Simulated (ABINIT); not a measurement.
Crystal: TiO.

```xyz
2
Lattice="0.0000 2.4693 2.4693 2.4693 0.0000 2.4693 2.4693 2.4693 0.0000" Properties=species:S:1:pos:R:3 pbc="T T T"
Ti    0.0000    0.0000    0.0000
O     1.2346    1.2346    1.2346
```

The cell comes from a database or a generator and needn't be the stable form of this composition.

| Quantity | Value |
| --- | --- |
| Program | ABINIT 10.8.3 (patched build) |
| Task | relaxation of cell and atoms |
| Functional | LDA |
| Potentials or basis | JTH PAW LDA v2.0 |
| Cutoff | 626 eV |
| k mesh | 7 × 7 × 7 |
| Occupations | fermi-dirac, width 0.05 eV |
| Spin | no spin polarisation |

At the start: pressure -29.4 GPa; volume 15.06 Å³/atom.

Task: Where does the relaxation end?

Result: Over 6 steps the energy falls by 385.9 meV/atom and the volume is 11.69 Å³/atom (-22.3 %); space group F-43m (No. 216, to 0.05 Å).

The path:
```
step  energy change (eV)  largest force (eV/Å)  pressure (GPa)  volume (Å³)
   1              0.0000                0.0000          -29.45        30.11
   2             -0.4357                0.0000          -22.87        27.48
   3             -0.6879                0.0000           17.26        21.73
   4             -0.7679                0.0000           -3.14        23.77
   5             -0.7717                0.0000           -0.30        23.42
   6             -0.7717                0.0000            0.00        23.39
```

Final structure:
```
Ti O
1.0
     0.00000    2.26980    2.26980
     2.26980    0.00000    2.26980
     2.26980    2.26980    0.00000
Ti O
1 1
Direct
  0.00000 0.00000 0.00000
  0.25000 0.25000 0.25000
```

Caveat: the volume moved by over 15 %; the atomic spheres overlap.

Cost: the LDA cell relaxation behind this (2 atoms in its input) took 43 s (wall time) on one thread of Intel Xeon 6975P-C (Granite Rapids). Command: `abinit run.abi > log 2>&1`. The host was shared with other jobs.
